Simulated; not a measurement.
All numbers below come from DFT PBE, scalar-relativistic, plane waves, PAW. All cells share a 420 eV cutoff and Γ-centred k meshes spaced at most about 0.3 Å⁻¹ (about 0.25 or finer for metals, 2π included). No spin polarisation.

These are static total energies at zero pressure.

Compare these two cells of HfZr4C3, each relaxed at this level.

1.

Space group C2/m (No. 12). a = 10.515 Å, b = 4.659 Å, c = 7.381 Å, α = 90.00°, β = 134.34°, γ = 90.00°
```json
{"atom": "Zr", "site": "4i", "symmetry": "m", "x": "0.7819", "y": "0.0000", "z": "0.3832"}
{"atom": "Zr", "site": "4i", "symmetry": "m", "x": "0.9102", "y": "0.5000", "z": "0.2171"}
{"atom": "Hf", "site": "2a", "symmetry": "2/m", "x": "0.0000", "y": "0.0000", "z": "0.0000"}
{"atom": "C", "site": "2b", "symmetry": "2/m", "x": "0.0000", "y": "0.5000", "z": "0.0000"}
{"atom": "C", "site": "4i", "symmetry": "m", "x": "0.8006", "y": "0.5000", "z": "0.3990"}
```

2.

Space group R-3m:H (No. 166). a = 3.328 Å, b = 3.328 Å, c = 39.929 Å, α = 90.00°, β = 90.00°, γ = 120.00°
| atom | site | symmetry | x | y | z |
| --- | --- | --- | --- | --- | --- |
| Zr | 6c | 3m | 0.6667 | 0.3333 | 0.1336 |
| Zr | 6c | 3m | 0.3333 | 0.6667 | 0.0673 |
| Hf | 3a | -3m | 0.0000 | 0.0000 | 0.0000 |
| C | 6c | 3m | 0.0000 | 0.0000 | 0.0973 |
| C | 3b | -3m | 0.3333 | 0.6667 | 0.1667 |

Question: Which is lower in energy, and by how much?

Answer: Cell 1 is lower, by 25 meV/atom. Cell 1 has space group C2/m (No. 12), 16.2 Å³/atom and no gap on its mesh; cell 2 has space group R-3m (No. 166), 16.0 Å³/atom and no gap. Counting C atoms around Hf and Zr (those within 1.25 times the shortest such distance or 1.15 times the sum of covalent radii, 1.27 where that leaves under three; the shortest distance is added where it exceeds 1.18 times the sum of covalent radii; a slash parts the counts of unlike sites), cell 1 has Hf 4, Zr 3/4 and cell 2 has Hf 2 from 3.9 Å, Zr 3/6. In cell 1, around Zr on its first site lie 4 C at 2.25–2.33 Å, 8 Zr at 3.17–3.36 Å and 3 Hf at 3.24–3.37 Å; Hf has 4 C at 2.33–2.38 Å and 12 Zr at 3.24–3.39 Å; C on a site of symmetry 2/m has 4 Zr at 2.25–2.36 Å and 2 Hf at 2.33 Å; 2 more sites not described. In cell 2, Zr on its first site has 6 C at 2.33–2.41 Å; around Hf lie 6 Zr at 3.31 Å, 6 Hf at 3.33 Å and 2 C at 3.88 Å; C on a site of symmetry 3m is surrounded by 3 Zr at 2.26 Å, 3 Zr at 2.41 Å, 9 C at 3.33–3.37 Å and 1 Hf at 3.88 Å; 2 more sites not described. Both come from invented guesses. The lowest form computed isn't among them: it has space group R-3m (No. 166), 16.2 Å³/atom and lies 45 meV/atom below the best shown.

For metals, differences of a few meV/atom aren't resolved. These runs have no spin–orbit coupling, which can matter for Hf. Cells relaxed within their symmetry can be saddle points. Some candidate types were left out of the draw beforehand, so a known form may be missing.
